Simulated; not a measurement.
## S: frozen-core PAW against all-electron methods

```
CELL_PARAMETERS angstrom
0.00000 2.89610 2.89610
2.89610 0.00000 2.89610
2.89610 2.89610 0.00000
ATOMIC_POSITIONS crystal
S 0.00000 0.00000 0.00000
S 0.25000 0.25000 0.25000
```

Atom numbers follow the list: S1, S2.

The structure comes from a relaxation in the same program, started in the diamond type, and has space group Fd-3m. Whether it is a known phase or the ground state wasn't checked.

Levels of theory: DFT, r2SCAN, PAW with the program's default frozen-core files, scalar-relativistic; DFT, r2SCAN, all-electron LAPW, scalar-relativistic.

For PAW: a Γ-centred 12×12×12 k mesh, Fermi–Dirac smearing of 0.05 eV, cutoff 500 eV, no spin polarisation; the PAW files were made with PBE, and the program remakes their frozen cores for this functional. LAPW targets a basis error of 1 meV/atom. The runs share mesh, smearing and spin set-up. Plane-wave (PAW) pressures include the program's estimate of the Pulay term.

Stress and pressure are positive in compression.

Levels count from the Fermi level.

PAW results:

| quantity | PAW |
| --- | --- |
| pressure (GPa) | -0.75 |
| highest filled level at X (eV) | -2.044 |
| lowest empty level at X (eV) | 2.414 |
| highest filled level at Γ (eV) | -0.978 |
| highest filled level at W (eV) | -1.048 |
| lowest empty level at W (eV) | 1.578 |

Task: What does LAPW (all electrons) give for the same quantities?

Result: 
| quantity | LAPW |
| --- | --- |
| pressure (GPa) | -0.74 |
| highest filled level at X (eV) | -2.044 |
| lowest empty level at X (eV) | 2.415 |
| highest filled level at Γ (eV) | -0.978 |
| highest filled level at W (eV) | -1.048 |
| lowest empty level at W (eV) | 1.579 |

Of two timed runs behind this (inputs of 2 atoms), the shorter took 6 s of wall time and the longer 7.3 s, on one thread (processor not recorded). The program was a development build.
